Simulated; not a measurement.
input.yaml

```yaml
crystal:
  lattice:
    - [2.8445216588, 0.0, 0.0]
    - [-1.4222608294, 2.4634280181, 0.0]
    - [0.0, 0.0, 9.4540970041]
  atoms:
    - { symbol: Al, position: [0.0, 0.0, 1.0] }
    - { symbol: Al, position: [0.0, 0.0, 0.5] }
    - { symbol: Al, position: [0.3333333333, 0.6666666667, 0.25] }
    - { symbol: Al, position: [0.6666666667, 0.3333333333, 0.75] }
hamiltonian:
  xc: pbe
  pseudopotentials:
    kind: paw
    paw:
      Al: "pseudopotentials/Al.paw"
basis:
  ecutwfc: 420
  fft_grid_basis: typed
kpoints:
  mp_grid: { grid: [17, 17, 5], shift: [0, 0, 0] }
magnetization:
  spin_polarized: false
scf:
  occupations: { method: fermi_dirac, width: 0.1 }
```

and its output:

```
Engine: dft, x86_64-unknown-linux-gnu
Pseudopotentials: kind: paw
Pseudopotential: Al, paw, valence charge 3, recommended cutoff 420 eV (normal) 
Functional definition: PBE
  parameter kappa = 0.804
  parameter beta = 0.06672455060314922
  exchange = pbe_x(kappa = kappa, mu = beta*pi^2/3)
  correlation = pbe_c(beta = beta)
Crystal: 4 atoms, lattice volume = 66.247 Å³
Basis set: ecut = 420 eV, 1303 PW (Γ)
Bands: 10, of which v1, the nominal top of the filled ones, is band 6 counted from 1 (5 counted from 0)
Symmetry: 24 space group operations
Space group: P63/mmc (ITA 194), of the structure as read, at distance tolerance 4.0e-5 Å
k-points: 99 of 1445
Non-local potential: Al, projectors of the file, l = 0: 2, l = 1: 2, l = 2: 1
PAW form: soft (Blöchl's): semilocal exchange-correlation on the pseudo side does not see the compensation charge
PAW one-centre angular grid: Al, 110 points (default); XC on 64 Gauss nodes
Initial density: superposition of atomic densities (neutral atoms: chi_scale 0, normalization atom), corrected by the library's trained network
Initial wavefunctions: pseudopotential atomic-orbital guess
Functional: x = pbe(κ = 0.804, μ = 0.2195149727645171), c = pbe(β = 0.06672455060314922)
SCF iter   1: F=—  HF=-2149.982948 eV  |F-HF|=—  |Δ(HF+E_count)|=         —  Δρ=1.09e-3  dr2=8.28e-4  ethr=1.77e-3  ⟨swp⟩=7.0  Hψ=19140  notcnv=0  defer=19
automatic band count: the SCF goes on with 14 bands, as 10 were too few: the levels above may hold too much charge
SCF iter   2: F=—  HF=-2149.982921 eV  |F-HF|=—  |Δ(HF+E_count)|=   2.68e-5  Δρ=6.80e-4  dr2=3.53e-4  ethr=6.90e-6  ⟨swp⟩=1.3  Hψ=2229  notcnv=0  defer=22
SCF iter   3: F=—  HF=-2149.982893 eV  |F-HF|=—  |Δ(HF+E_count)|=   2.79e-5  Δρ=8.92e-5  dr2=1.76e-5  ethr=2.94e-6  ⟨swp⟩=2.0  Hψ=1632  notcnv=0  defer=22
SCF iter   4: F=—  HF=-2149.982890 eV  |F-HF|=—  |Δ(HF+E_count)|=   3.79e-6  Δρ=2.66e-5  dr2=4.26e-7  ethr=1.47e-7  ⟨swp⟩=1.9  Hψ=1587  notcnv=0  defer=22
iter 5 did not close the SCF: its close was put off for the readings that it lacked (scf_convergence_deferred on its scf_iter line)
SCF iter   5: F=-2149.982890 eV  HF=-2149.982890 eV  |F-HF|=1.13e-9  |Δ(HF+E_count)|=   2.34e-7  Δρ=3.68e-6  dr2=1.04e-8  ethr=3.55e-9  ⟨swp⟩=2.3  Hψ=1874  notcnv=0  defer=22
SCF iter   6: F=-2149.982890 eV  HF=-2149.982890 eV  |F-HF|=1.61e-9  |Δ(HF+E_count)|=   1.18e-9  Δρ=1.41e-6  dr2=2.60e-9  ethr=8.63e-11  ⟨swp⟩=1.0  Hψ=3047  notcnv=0
SCF 1 converged in 6 iterations: F = -2149.982890 eV  dr2 = 2.60e-9
SCF converged after 6 iterations
Free energy (F): -2149.982890 eV
Harris-Foulkes:  -2149.982890 eV  (|F-HF|=1.61e-9)
Internal energy: -2149.930967 eV  (E = F + TS)
E sigma→0 (E₀):  -2149.956929 eV
Entropy (-TS):   -0.051923 eV (-12.981 meV/atom)
Fermi energy:    7.903389 eV
--- Per-component energies (eV) ---
  E_band       = 41.984329
  E_kinetic    = 90.802960
  E_local      = 39.316480  (includes V_loc(G=0)·N_el)
  E_nonlocal   = 41.372590
  E_hartree    = 0.400782
  E_xc         = -158.830154
  E_vxc        = -115.689947  (∫ρ·V_xc dr)
  E_paw        = -1869.317618  (= ΣΔE_a)
  E_vpaw       = -14.619310  (= ΣTr[D̂ρ^β])
  E_aug_tail   = -0.000009  (compensation charges beyond the density's cutoff)
  E_ewald      = -293.675997
  E_smearing   = -0.051923  (= −TS)
  E_closure    = 0.000000  (closes the sum)
  Σ components = -2149.982890   (vs F -2149.982890, Δ=0.00e0)
```

Cost: the run behind this (4 atoms in its input) took 7.7 s of wall time on one thread (processor not recorded). The program was a development build.
